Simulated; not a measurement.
# LuSe: Lu on a Se site

All numbers are calculated (PBEsol, no spin polarisation, no spin-orbit coupling; PAW set soft_2, 420 eV, k-mesh 3×3×3), not measured.

The relaxed host crystal (no gap at this level of theory):

```cif
data_structure
_symmetry_space_group_name_H-M 'P 1'
_symmetry_Int_Tables_number 1
_cell_length_a 3.9250
_cell_length_b 3.9250
_cell_length_c 3.9250
_cell_angle_alpha 60.000
_cell_angle_beta 60.000
_cell_angle_gamma 60.000
_cell_volume 42.76
loop_
_atom_site_label
_atom_site_type_symbol
_atom_site_fract_x
_atom_site_fract_y
_atom_site_fract_z
_atom_site_occupancy
Lu1 Lu 0.50000 0.50000 0.50000 1
Se1 Se 0.00000 0.00000 0.00000 1
```

Supercell of 32 atoms, rows of the matrix [[1,1,1],[1,-3,1],[1,1,-3]] times the cell vectors; Lu on a Se site at (0.000, 0.000, 0.000) in fractions of the cell above. Atoms are relaxed at the host's cell.

How does the lattice relax around the defect?

Distances from the Lu atom (Å), by shell of the perfect crystal:

| shell | perfect crystal | relaxed, charge 0 |
| --- | --- | --- |
| 6 Lu | 2.78 | 2.87 |

| charge | gap of the cell on the mesh (eV) |
| --- | --- |
| 0 | 0.00 |

Formation energy of the neutral defect: 7.34 eV, taking atoms from and to the elements' standard states (no corrections for gases), so it belongs to those chemical potentials alone.

Caveats: small supercell, so energies and levels can be off by tenths of an eV; the atoms kept the symmetry of the start, so a distorted state could lie lower.

Wall times, where recorded: PBEsol cell relaxation (2 atoms), 2.9 s; PBEsol single point (32 atoms), 19 s; PBEsol relaxation (32 atoms), 1.7 min. They ran on 8 threads of Arm Neoverse V2. Launch command: `dft run input.yaml --threads 8 --pin off --max-ram 14336MiB --backend cpu --events-out ev --progress --plain --runs-dir out`. This isn't a like-for-like benchmark. The machines were shared, and the program was a development build.
